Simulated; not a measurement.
All numbers below come from DFT PBE, scalar-relativistic, plane waves, PAW. Cutoff 420 eV, Γ-centred meshes of about 0.25 Å⁻¹ or finer for metals and 0.3 Å⁻¹ for insulators (2π included), Gaussian smearing. No spin polarisation. Cell and atoms relax within the symmetry of the start, first on a coarse mesh.

One candidate of a structure search for In3GaAs4 was built on the sites of a database cell of MnZn3S4 (P3m1), with a guessed size:

```cif
data_structure
_symmetry_space_group_name_H-M 'P 1'
_symmetry_Int_Tables_number 1
_cell_length_a 4.1906
_cell_length_b 4.1906
_cell_length_c 13.7494
_cell_angle_alpha 90.000
_cell_angle_beta 90.000
_cell_angle_gamma 120.000
_cell_volume 209.10
loop_
_atom_site_label
_atom_site_type_symbol
_atom_site_fract_x
_atom_site_fract_y
_atom_site_fract_z
_atom_site_occupancy
In1 In 0.00000 0.00000 0.74948 1
In2 In 0.33333 0.66667 0.99704 1
In3 In 0.33333 0.66667 0.50248 1
Ga1 Ga 0.00000 0.00000 0.24801 1
As1 As 0.00000 0.00000 0.05881 1
As2 As 0.00000 0.00000 0.56355 1
As3 As 0.33333 0.66667 0.31740 1
As4 As 0.33333 0.66667 0.81123 1
```

Question: Where does the relaxation end?

Answer: It goes from P3m1 at 26.1 Å³/atom to P3m1 at 28.1 Å³/atom. Conventional cell: a = 4.288 Å, c = 14.137 Å. In on its first site is surrounded by 4 As at 2.65–2.68 Å; In on its second site has 4 As at 2.65–2.68 Å; Ga is surrounded by 4 As at 2.50–2.59 Å; As on its first site is surrounded by 1 Ga at 2.50 Å and 3 In at 2.65 Å; 4 more sites not described.

```cif
data_structure
_symmetry_space_group_name_H-M 'P3m1'
_symmetry_Int_Tables_number 156
_cell_length_a 4.2880
_cell_length_b 4.2880
_cell_length_c 14.1368
_cell_angle_alpha 90.000
_cell_angle_beta 90.000
_cell_angle_gamma 120.000
_cell_volume 225.10
loop_
_atom_site_label
_atom_site_type_symbol
_atom_site_symmetry_multiplicity
_atom_site_Wyckoff_symbol
_atom_site_fract_x
_atom_site_fract_y
_atom_site_fract_z
_atom_site_occupancy
In1 In 1 a 0.00000 0.00000 0.74933 1
In2 In 1 b 0.33333 0.66667 0.00539 1
In3 In 1 b 0.33333 0.66667 0.49312 1
Ga1 Ga 1 a 0.00000 0.00000 0.24914 1
As1 As 1 a 0.00000 0.00000 0.07206 1
As2 As 1 a 0.00000 0.00000 0.56005 1
As3 As 1 b 0.33333 0.66667 0.30283 1
As4 As 1 b 0.33333 0.66667 0.81609 1
```

Question: How far does this end lie above the lowest In3GaAs4 cell of the search, and what is that cell?

Answer: It lies 23 meV/atom above the lowest cell, which is no proven ground state. Space group I-42m (No. 121), tetragonal, a = 6.077 Å, c = 12.138 Å. In on a site of symmetry -42m has 4 As at 2.69 Å; In on a site of symmetry -4 is surrounded by 4 As at 2.67 Å; Ga is surrounded by 4 As at 2.51 Å; As has 1 Ga at 2.51 Å and 3 In at 2.67–2.69 Å. Counting As atoms around Ga and In (those within 1.25 times the shortest such distance or 1.15 times the sum of covalent radii, 1.27 where that leaves under three), the guess's end and the lowest cell both have In 4, Ga 4. The lowest cell has 28.0 Å³/atom and no gap on its mesh; the guess's end has none either.

The zero gap of P3m1, I-42m may come from the functional, which often closes small gaps. The guess's end is held by its symmetry and can be a saddle point. Some types were kept out of the candidates beforehand, so the set may lack a known form.

The relaxed guess is a wurtzite-type stacking in which gallium fills one whole cation layer in four, whereas the lowest cell is a famatinite-like ordering of zinc blende. Both keep the tetrahedral sp³ network expected of III-V arsenides, and their volumes are nearly equal, so the 23 meV/atom between them reflects neither a change of coordination nor denser packing. Part of it is probably strain: a complete Ga layer must match the wider In–As layers, which stretches its lateral Ga–As bonds to 2.59 Å, while dispersed Ga lets the As atoms shift and keeps all four bonds at 2.51 Å. The usual preference of arsenides for zinc-blende over wurtzite stacking should act in the same direction, and these two cells can't separate the contributions. The missing gap conflicts with the known semiconducting nature of (In,Ga)As alloys; PBE probably places the cation-s conduction edge too low against the As-p valence states. Whether either ordering would resist separation into InAs and GaAs remains open.

Run times: 3 of the runs behind this (PBE cell relaxation; inputs of 8 atoms) needed 92 s to 9 min of wall time each, on one thread of Arm Neoverse V1. Launch command: `dft run input.yaml --threads 1 --pin off --max-ram 2560MiB --backend cpu --events-out ev --progress --plain --runs-dir out`. The hosts were shared with other jobs. The program was a development build.
